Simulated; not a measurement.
**GaAs (F-43m): zero-pressure volume and bulk modulus with revPBE + D4**

Aim: take the cell of GaAs (F-43m) to zero pressure with revPBE + D4, then fit an equation of state.

Program: an electronic-structure code. Level of theory: DFT revPBE + D4, scalar-relativistic, plane waves, PAW. These are calculated values, not measurements.

**Experimental background.**

From a printed reference work, textbook, for a bulk crystal of GaAs at 298 K: lattice constant a 5.65325 ± 0.00002 Å.

How close the calculation comes is told below.

### 1 The system as given

Symmetry: F-43m, No. 216, cubic system. Conventional cell: a = 5.654 Å, b = 5.654 Å, c = 5.654 Å, α = 90.00°, β = 90.00°, γ = 90.00°. Ga (site symmetry -43m) has 4 As at 2.45 Å in its first shell of neighbours. Around As (site symmetry -43m) lie 4 Ga at 2.45 Å.

As a file:

```cif
data_structure
_symmetry_space_group_name_H-M 'P 1'
_symmetry_Int_Tables_number 1
_cell_length_a 3.9978
_cell_length_b 3.9978
_cell_length_c 3.9978
_cell_angle_alpha 60.000
_cell_angle_beta 60.000
_cell_angle_gamma 60.000
_cell_volume 45.18
loop_
_atom_site_label
_atom_site_type_symbol
_atom_site_fract_x
_atom_site_fract_y
_atom_site_fract_z
_atom_site_occupancy
Ga1 Ga 0.00000 0.00000 0.00000 1
As1 As 0.75000 0.75000 0.75000 1
```

An earlier run on this cell at PBE gave 3.27 GPa at 22.590 Å³/atom (8×8×8 mesh), mesh gap 0.52 eV. The cell is compressed at this level.

### 2 At the given cell

The input, input.yaml:

```yaml
crystal:
  lattice:
    - [0.0, 2.8268505379, 2.8268505379]
    - [2.8268505379, 0.0, 2.8268505379]
    - [2.8268505379, 2.8268505379, 0.0]
  atoms:
    - { symbol: Ga, position: [0.0, 0.0, 0.0] }
    - { symbol: As, position: [0.75, 0.75, 0.75] }
basis:
  ecutwfc: 420
  ecutrho_ratio: 4
kpoints:
  mp_grid: { grid: [8, 8, 8] }
hamiltonian:
  xc: revpbe
  dispersion: d4
scf:
  occupations: { method: gaussian, width: 0.05 }
output:
  forces: true
  stress: true
  eigenvalues: true
```

Command:

```sh
$ dft run input.yaml --threads 4 --pin off --max-ram 8192MiB --backend cpu --events-out ev --progress --plain --runs-dir out
```

Log (excerpt; [...] marks lines left out):

```text
Warning: RAYON_NUM_THREADS=4 ignored (pool sized by the plan → 4); use --threads N
[...]
Pseudopotentials: kind: paw
Pseudopotential: Ga, paw, valence charge 13, recommended cutoff 420 eV (normal), Ga.paw
Pseudopotential: As, paw, valence charge 15, recommended cutoff 420 eV (normal), As.paw
Functional definition: revPBE
[...]
Crystal: 2 atoms, lattice volume = 45.179 Å³
Basis set: ecut = 420 eV, 893 PW (Γ), exchange–correlation on 54×54×54 points (8 copies of the dense FFT grid, shifted against one another)
Bands: 18, of which v1, the nominal top of the filled ones, is band 14 counted from 1 (13 counted from 0)
Symmetry: 24 space group operations
Space group: F-43m (ITA 216), of the structure as read, at distance tolerance 3.6e-5 Å
k-points: 29 of 512 (time reversal used)
[...]
SCF iter   1: F=—  HF=-8649.365794 eV  |F-HF|=—  |Δ(HF+E_count)|=         —  Δρ=2.42e-3  dr2=1.87e-3  ethr=1.77e-3  ⟨swp⟩=6.0  Hψ=2530  notcnv=0
[...]
SCF iter   6: F=-8649.364560 eV  HF=-8649.364560 eV  |F-HF|=7.38e-8  |Δ(HF+E_count)|=   3.42e-7  Δρ=6.57e-6  dr2=1.31e-8  ethr=3.57e-10  ⟨swp⟩=5.0  Hψ=2360  notcnv=0
[...]
SCF converged after 6 iterations
Free energy (F): -8649.364560 eV
[...]
E sigma→0 (E₀):  -8649.364560 eV
Fermi energy:    8.567956 eV
[...]
--- Forces (eV/Å), atoms counted from 1 ---
  atom   1  Ga    -0.00000000     0.00000000    -0.00000000
  atom   2  As     0.00000000    -0.00000000    -0.00000000
[...]
--- Stress (GPa, compression-positive) ---
       -0.628042       0.000000      -0.000000
       -0.000000      -0.628042       0.000000
       -0.000000       0.000000      -0.628042
  P = ⅓ Tr σ = -0.6280 GPa (-6.280 kbar)
--- Band table (eV; the first three rows and the last of 29) ---
  k-point 0: bands = ["-26.8457", "-26.8457", "-26.8457", "-26.8359", "-26.8359", "-6.5060", "-6.5060", "-6.5060", "-6.4271", "-6.4271", "-4.4382", "8.2625", "8.2625", "8.2625", "8.8689", "12.0218", "12.0218", "12.0218"]
[...]
```

Run time: 1.4 s. Hardware: 4 threads of Arm Neoverse V1, shared host; peak memory 0.34 GiB.

Result: volume 22.590 Å³/atom, pressure -0.63 GPa, gap on the mesh 0.61 eV.

### 3 Stepping to 22.495 Å³/atom

input.yaml: that of step 2 with these lines changed.

```diff
@@ -2,5 +2,5 @@
   lattice:
-    - [0.0, 2.8268505379, 2.8268505379]
-    - [2.8268505379, 0.0, 2.8268505379]
-    - [2.8268505379, 2.8268505379, 0.0]
+    - [0.0, 2.8228997305, 2.8228997305]
+    - [2.8228997305, 0.0, 2.8228997305]
+    - [2.8228997305, 2.8228997305, 0.0]
   atoms:
```

Command:

```sh
$ dft run input.yaml --threads 4 --pin off --max-ram 8192MiB --backend cpu --events-out ev --progress --plain --runs-dir out
```

Log (excerpt; [...] marks lines left out):

```text
Warning: RAYON_NUM_THREADS=4 ignored (pool sized by the plan → 4); use --threads N
[...]
[... 4 set-up lines as earlier in the session ...]
[...]
Crystal: 2 atoms, lattice volume = 44.990 Å³
Basis set: ecut = 420 eV, 893 PW (Γ), exchange–correlation on 54×54×54 points (8 copies of the dense FFT grid, shifted against one another)
Bands: 18, of which v1, the nominal top of the filled ones, is band 14 counted from 1 (13 counted from 0)
[... 2 set-up lines as earlier in the session ...]
k-points: 29 of 512 (time reversal used)
[...]
SCF iter   1: F=—  HF=-8649.366376 eV  |F-HF|=—  |Δ(HF+E_count)|=         —  Δρ=2.41e-3  dr2=1.85e-3  ethr=1.77e-3  ⟨swp⟩=5.9  Hψ=2529  notcnv=0
[...]
SCF iter   6: F=-8649.365129 eV  HF=-8649.365128 eV  |F-HF|=7.19e-8  |Δ(HF+E_count)|=   3.37e-7  Δρ=6.55e-6  dr2=1.25e-8  ethr=3.57e-10  ⟨swp⟩=5.0  Hψ=2361  notcnv=0
[...]
SCF converged after 6 iterations
Free energy (F): -8649.365129 eV
[...]
E sigma→0 (E₀):  -8649.365129 eV
Fermi energy:    8.640806 eV
[...]
--- Forces (eV/Å), atoms counted from 1 ---
  atom   1  Ga    -0.00000000    -0.00000000    -0.00000000
  atom   2  As     0.00000000     0.00000000     0.00000000
[...]
--- Stress (GPa, compression-positive) ---
       -0.335087       0.000000      -0.000000
       -0.000000      -0.335087       0.000000
       -0.000000       0.000000      -0.335087
  P = ⅓ Tr σ = -0.3351 GPa (-3.351 kbar)
--- Band table (eV; the first three rows and the last of 29) ---
  k-point 0: bands = ["-26.7935", "-26.7935", "-26.7935", "-26.7836", "-26.7836", "-6.4561", "-6.4561", "-6.4561", "-6.3762", "-6.3762", "-4.4114", "8.3197", "8.3197", "8.3197", "8.9577", "12.0800", "12.0800", "12.0800"]
[...]
```

It took 1.2 s on 4 threads of Arm Neoverse V1, shared host; peak memory 0.34 GiB.

Result: volume 22.495 Å³/atom, pressure -0.34 GPa, mesh gap 0.64 eV.

### 4 Stepping to 22.389 Å³/atom

input.yaml: that of step 3 with these lines changed.

```diff
@@ -2,5 +2,5 @@
   lattice:
-    - [0.0, 2.8228997305, 2.8228997305]
-    - [2.8228997305, 0.0, 2.8228997305]
-    - [2.8228997305, 2.8228997305, 0.0]
+    - [0.0, 2.8184768948, 2.8184768948]
+    - [2.8184768948, 0.0, 2.8184768948]
+    - [2.8184768948, 2.8184768948, 0.0]
   atoms:
```

Command:

```sh
$ dft run input.yaml --threads 4 --pin off --max-ram 8192MiB --backend cpu --events-out ev --progress --plain --runs-dir out
```

Log (excerpt; [...] marks lines left out):

```text
Warning: RAYON_NUM_THREADS=4 ignored (pool sized by the plan → 4); use --threads N
[...]
[... 4 set-up lines as earlier in the session ...]
[...]
Crystal: 2 atoms, lattice volume = 44.779 Å³
Basis set: ecut = 420 eV, 893 PW (Γ), exchange–correlation on 54×54×54 points (8 copies of the dense FFT grid, shifted against one another)
Bands: 18, of which v1, the nominal top of the filled ones, is band 14 counted from 1 (13 counted from 0)
[... 2 set-up lines as earlier in the session ...]
k-points: 29 of 512 (time reversal used)
[...]
SCF iter   1: F=—  HF=-8649.366612 eV  |F-HF|=—  |Δ(HF+E_count)|=         —  Δρ=2.41e-3  dr2=1.83e-3  ethr=1.77e-3  ⟨swp⟩=5.9  Hψ=2507  notcnv=0
[...]
SCF iter   6: F=-8649.365352 eV  HF=-8649.365352 eV  |F-HF|=7.06e-8  |Δ(HF+E_count)|=   3.29e-7  Δρ=6.55e-6  dr2=1.19e-8  ethr=3.57e-10  ⟨swp⟩=5.0  Hψ=2380  notcnv=0
[...]
SCF converged after 6 iterations
Free energy (F): -8649.365352 eV
[...]
E sigma→0 (E₀):  -8649.365352 eV
Fermi energy:    8.722857 eV
[...]
--- Forces (eV/Å), atoms counted from 1 ---
  atom   1  Ga    -0.00000000     0.00000000     0.00000000
  atom   2  As     0.00000000     0.00000000     0.00000000
[...]
--- Stress (GPa, compression-positive) ---
        0.000163      -0.000000      -0.000000
       -0.000000       0.000163       0.000000
       -0.000000       0.000000       0.000163
  P = ⅓ Tr σ = 0.0002 GPa (0.002 kbar)
--- Band table (eV; the first three rows and the last of 29) ---
  k-point 0: bands = ["-26.7348", "-26.7348", "-26.7348", "-26.7247", "-26.7247", "-6.4001", "-6.4001", "-6.4001", "-6.3189", "-6.3189", "-4.3812", "8.3841", "8.3841", "8.3841", "9.0576", "12.1454", "12.1454", "12.1454"]
[...]
```

Wall time 1.3 s (4 threads of Arm Neoverse V1, shared host); peak memory 0.34 GiB.

Read off: volume 22.389 Å³/atom, pressure 0.00 GPa, mesh gap 0.67 eV.

### 5 Volume × 0.98 of the new zero

input.yaml: that of step 4 with these lines changed.

```diff
@@ -2,5 +2,5 @@
   lattice:
-    - [0.0, 2.8184768948, 2.8184768948]
-    - [2.8184768948, 0.0, 2.8184768948]
-    - [2.8184768948, 2.8184768948, 0.0]
+    - [0.0, 2.7995603725, 2.7995603725]
+    - [2.7995603725, 0.0, 2.7995603725]
+    - [2.7995603725, 2.7995603725, 0.0]
   atoms:
```

Command:

```sh
$ dft run input.yaml --threads 4 --pin off --max-ram 8192MiB --backend cpu --events-out ev --progress --plain --runs-dir out
```

Log (excerpt; [...] marks lines left out):

```text
Warning: RAYON_NUM_THREADS=4 ignored (pool sized by the plan → 4); use --threads N
[...]
[... 4 set-up lines as earlier in the session ...]
[...]
Crystal: 2 atoms, lattice volume = 43.883 Å³
Basis set: ecut = 420 eV, 869 PW (Γ), exchange–correlation on 54×54×54 points (8 copies of the dense FFT grid, shifted against one another)
Bands: 18, of which v1, the nominal top of the filled ones, is band 14 counted from 1 (13 counted from 0)
[... 1 set-up line as earlier in the session ...]
Space group: F-43m (ITA 216), of the structure as read, at distance tolerance 3.5e-5 Å
k-points: 29 of 512 (time reversal used)
[...]
SCF iter   1: F=—  HF=-8649.362416 eV  |F-HF|=—  |Δ(HF+E_count)|=         —  Δρ=2.42e-3  dr2=1.75e-3  ethr=1.77e-3  ⟨swp⟩=5.9  Hψ=2517  notcnv=0
[...]
SCF iter   6: F=-8649.361147 eV  HF=-8649.361147 eV  |F-HF|=6.51e-8  |Δ(HF+E_count)|=   3.21e-7  Δρ=6.69e-6  dr2=1.03e-8  ethr=3.57e-10  ⟨swp⟩=5.0  Hψ=2358  notcnv=0
[...]
SCF converged after 6 iterations
Free energy (F): -8649.361147 eV
[...]
E sigma→0 (E₀):  -8649.361147 eV
Fermi energy:    9.079813 eV
[...]
--- Forces (eV/Å), atoms counted from 1 ---
  atom   1  Ga    -0.00000000    -0.00000000     0.00000000
  atom   2  As     0.00000000     0.00000000     0.00000000
[...]
--- Stress (GPa, compression-positive) ---
        1.527425       0.000000      -0.000000
        0.000000       1.527425       0.000000
       -0.000000       0.000000       1.527425
  P = ⅓ Tr σ = 1.5274 GPa (15.274 kbar)
--- Band table (eV; the first three rows and the last of 29) ---
  k-point 0: bands = ["-26.4801", "-26.4801", "-26.4801", "-26.4693", "-26.4693", "-6.1572", "-6.1572", "-6.1572", "-6.0708", "-6.0708", "-4.2501", "8.6646", "8.6646", "8.6646", "9.4917", "12.4299", "12.4299", "12.4299"]
[...]
```

Wall time 0.95 s (4 threads of Arm Neoverse V1, shared host); peak memory 0.34 GiB.

Result: volume 21.942 Å³/atom, pressure 1.53 GPa, mesh gap 0.83 eV.

### 6 Volume × 1.02 of the new zero

input.yaml: that of step 5 with these lines changed.

```diff
@@ -2,5 +2,5 @@
   lattice:
-    - [0.0, 2.7995603725, 2.7995603725]
-    - [2.7995603725, 0.0, 2.7995603725]
-    - [2.7995603725, 2.7995603725, 0.0]
+    - [0.0, 2.8371428487, 2.8371428487]
+    - [2.8371428487, 0.0, 2.8371428487]
+    - [2.8371428487, 2.8371428487, 0.0]
   atoms:
```

Command:

```sh
$ dft run input.yaml --threads 4 --pin off --max-ram 8192MiB --backend cpu --events-out ev --progress --plain --runs-dir out
```

Log (excerpt; [...] marks lines left out):

```text
Warning: RAYON_NUM_THREADS=4 ignored (pool sized by the plan → 4); use --threads N
[...]
[... 4 set-up lines as earlier in the session ...]
[...]
Crystal: 2 atoms, lattice volume = 45.674 Å³
Basis set: ecut = 420 eV, 893 PW (Γ), exchange–correlation on 54×54×54 points (8 copies of the dense FFT grid, shifted against one another)
Bands: 18, of which v1, the nominal top of the filled ones, is band 14 counted from 1 (13 counted from 0)
[... 2 set-up lines as earlier in the session ...]
k-points: 29 of 512 (time reversal used)
[...]
SCF iter   1: F=—  HF=-8649.362717 eV  |F-HF|=—  |Δ(HF+E_count)|=         —  Δρ=2.42e-3  dr2=1.91e-3  ethr=1.77e-3  ⟨swp⟩=5.8  Hψ=2513  notcnv=0
[...]
SCF iter   6: F=-8649.361466 eV  HF=-8649.361466 eV  |F-HF|=7.86e-8  |Δ(HF+E_count)|=   3.61e-7  Δρ=6.64e-6  dr2=1.47e-8  ethr=3.57e-10  ⟨swp⟩=5.0  Hψ=2350  notcnv=0
[...]
SCF converged after 6 iterations
Free energy (F): -8649.361466 eV
[...]
E sigma→0 (E₀):  -8649.361466 eV
Fermi energy:    8.380135 eV
[...]
--- Forces (eV/Å), atoms counted from 1 ---
  atom   1  Ga    -0.00000000     0.00000000    -0.00000000
  atom   2  As     0.00000000    -0.00000000     0.00000000
[...]
--- Stress (GPa, compression-positive) ---
       -1.362304      -0.000000       0.000000
       -0.000000      -1.362304       0.000000
       -0.000000       0.000000      -1.362304
  P = ⅓ Tr σ = -1.3623 GPa (-13.623 kbar)
--- Band table (eV; the first three rows and the last of 29) ---
  k-point 0: bands = ["-26.9804", "-26.9804", "-26.9804", "-26.9711", "-26.9711", "-6.6349", "-6.6349", "-6.6349", "-6.5587", "-6.5587", "-4.5075", "8.1151", "8.1151", "8.1151", "8.6400", "11.8717", "11.8717", "11.8717"]
[...]
```

It took 0.96 s on 4 threads of Arm Neoverse V1, shared host; peak memory 0.34 GiB.

Read off: volume 22.837 Å³/atom, pressure -1.36 GPa, gap on the mesh 0.52 eV.

### 7 Volume × 0.96 of the new zero

input.yaml: that of step 6 with these lines changed.

```diff
@@ -2,5 +2,5 @@
   lattice:
-    - [0.0, 2.8371428487, 2.8371428487]
-    - [2.8371428487, 0.0, 2.8371428487]
-    - [2.8371428487, 2.8371428487, 0.0]
+    - [0.0, 2.7803846997, 2.7803846997]
+    - [2.7803846997, 0.0, 2.7803846997]
+    - [2.7803846997, 2.7803846997, 0.0]
   atoms:
```

Command:

```sh
$ dft run input.yaml --threads 4 --pin off --max-ram 8192MiB --backend cpu --events-out ev --progress --plain --runs-dir out
```

Log (excerpt; [...] marks lines left out):

```text
Warning: RAYON_NUM_THREADS=4 ignored (pool sized by the plan → 4); use --threads N
[...]
[... 4 set-up lines as earlier in the session ...]
[...]
Crystal: 2 atoms, lattice volume = 42.988 Å³
Basis set: ecut = 420 eV, 869 PW (Γ), exchange–correlation on 54×54×54 points (8 copies of the dense FFT grid, shifted against one another)
Bands: 18, of which v1, the nominal top of the filled ones, is band 14 counted from 1 (13 counted from 0)
[... 2 set-up lines as earlier in the session ...]
k-points: 29 of 512 (time reversal used)
[...]
SCF iter   1: F=—  HF=-8649.349230 eV  |F-HF|=—  |Δ(HF+E_count)|=         —  Δρ=2.40e-3  dr2=1.67e-3  ethr=1.77e-3  ⟨swp⟩=5.7  Hψ=2501  notcnv=0
[...]
SCF iter   6: F=-8649.347934 eV  HF=-8649.347934 eV  |F-HF|=6.05e-8  |Δ(HF+E_count)|=   2.94e-7  Δρ=6.87e-6  dr2=9.03e-9  ethr=3.57e-10  ⟨swp⟩=5.1  Hψ=2383  notcnv=0
[...]
SCF converged after 6 iterations
Free energy (F): -8649.347934 eV
[...]
E sigma→0 (E₀):  -8649.347934 eV
Fermi energy:    9.451621 eV
[...]
--- Forces (eV/Å), atoms counted from 1 ---
  atom   1  Ga    -0.00000000     0.00000000     0.00000000
  atom   2  As     0.00000000    -0.00000000    -0.00000000
[...]
--- Stress (GPa, compression-positive) ---
        3.236745      -0.000000      -0.000000
        0.000000       3.236745       0.000000
       -0.000000       0.000000       3.236745
  P = ⅓ Tr σ = 3.2367 GPa (32.367 kbar)
--- Band table (eV; the first three rows and the last of 29) ---
  k-point 0: bands = ["-26.2161", "-26.2161", "-26.2161", "-26.2044", "-26.2044", "-5.9061", "-5.9061", "-5.9061", "-5.8140", "-5.8140", "-4.1142", "8.9573", "8.9573", "8.9573", "9.9432", "12.7255", "12.7255", "12.7255"]
[...]
```

Run time: 0.94 s. Hardware: 4 threads of Arm Neoverse V1, shared host; peak memory 0.34 GiB.

This gives: volume 21.494 Å³/atom, pressure 3.24 GPa, gap on the mesh 0.99 eV.

### 8 Volume × 1.04 of the new zero

input.yaml: that of step 7 with these lines changed.

```diff
@@ -2,5 +2,5 @@
   lattice:
-    - [0.0, 2.7803846997, 2.7803846997]
-    - [2.7803846997, 0.0, 2.7803846997]
-    - [2.7803846997, 2.7803846997, 0.0]
+    - [0.0, 2.8555663704, 2.8555663704]
+    - [2.8555663704, 0.0, 2.8555663704]
+    - [2.8555663704, 2.8555663704, 0.0]
   atoms:
```

Command:

```sh
$ dft run input.yaml --threads 4 --pin off --max-ram 8192MiB --backend cpu --events-out ev --progress --plain --runs-dir out
```

Log (excerpt; [...] marks lines left out):

```text
Warning: RAYON_NUM_THREADS=4 ignored (pool sized by the plan → 4); use --threads N
[...]
[... 4 set-up lines as earlier in the session ...]
[...]
Crystal: 2 atoms, lattice volume = 46.570 Å³
Basis set: ecut = 420 eV, 941 PW (Γ), exchange–correlation on 54×54×54 points (8 copies of the dense FFT grid, shifted against one another)
Bands: 18, of which v1, the nominal top of the filled ones, is band 14 counted from 1 (13 counted from 0)
[... 2 set-up lines as earlier in the session ...]
k-points: 29 of 512 (time reversal used)
[...]
SCF iter   1: F=—  HF=-8649.351627 eV  |F-HF|=—  |Δ(HF+E_count)|=         —  Δρ=2.42e-3  dr2=1.98e-3  ethr=1.77e-3  ⟨swp⟩=5.8  Hψ=2529  notcnv=0
[...]
SCF iter   6: F=-8649.350391 eV  HF=-8649.350391 eV  |F-HF|=8.27e-8  |Δ(HF+E_count)|=   3.84e-7  Δρ=6.56e-6  dr2=1.68e-8  ethr=3.57e-10  ⟨swp⟩=5.0  Hψ=2351  notcnv=0
[...]
SCF converged after 6 iterations
Free energy (F): -8649.350391 eV
[...]
E sigma→0 (E₀):  -8649.350391 eV
Fermi energy:    8.050981 eV
[...]
--- Forces (eV/Å), atoms counted from 1 ---
  atom   1  Ga    -0.00000000     0.00000000    -0.00000000
  atom   2  As     0.00000000     0.00000000     0.00000000
[...]
--- Stress (GPa, compression-positive) ---
       -2.577926      -0.000000      -0.000000
       -0.000000      -2.577926       0.000000
       -0.000000       0.000000      -2.577926
  P = ⅓ Tr σ = -2.5779 GPa (-25.779 kbar)
--- Band table (eV; the first three rows and the last of 29) ---
  k-point 0: bands = ["-27.2176", "-27.2176", "-27.2176", "-27.2090", "-27.2090", "-6.8622", "-6.8622", "-6.8622", "-6.7906", "-6.7906", "-4.6296", "7.8569", "7.8569", "7.8569", "8.2381", "11.6079", "11.6080", "11.6080"]
[...]
```

Run time: 0.91 s. Hardware: 4 threads of Arm Neoverse V1, shared host; peak memory 0.34 GiB.

This gives: volume 23.285 Å³/atom, pressure -2.58 GPa, gap on the mesh 0.38 eV.

### 9 Energy and pressure against volume

Energies have the smearing extrapolated to zero and count from the lowest point.

```tsv
volume (Å³/atom)	energy (meV/atom)	pressure (GPa)
21.494	8.71	3.24
21.942	2.10	1.53
22.389	0.00	0.00
22.837	1.94	-1.36
23.285	7.48	-2.58
```

volume (Å³/atom), energy (meV/atom) and a bar:
```
    21.49        8.7 ##############################
    21.94        2.1 #######
    22.39        0.0 
    22.84        1.9 #######
    23.29        7.5 ##########################
```

### 10 Results

| quantity | value |
| --- | --- |
| V0 | 22.390 Å³/atom |
| B0 | 72 GPa |
| gap on the mesh | 0.67 eV |
| dispersion energy | -698 meV/atom |
| time in all | 7.7 s |

In words: revPBE + D4 puts the minimum at 22.39 Å³/atom, -0.9 % from the cell given, which stood at 3.3 GPa under PBE, with a bulk modulus of 72 GPa. A measured lattice constant a of GaAs is 5.65325 Å (298 K; a printed reference work, textbook); the calculated 5.637 Å misses it by -0.3 %. The calculation is for 0 K without zero-point motion. The PAW datasets were made for PBE.
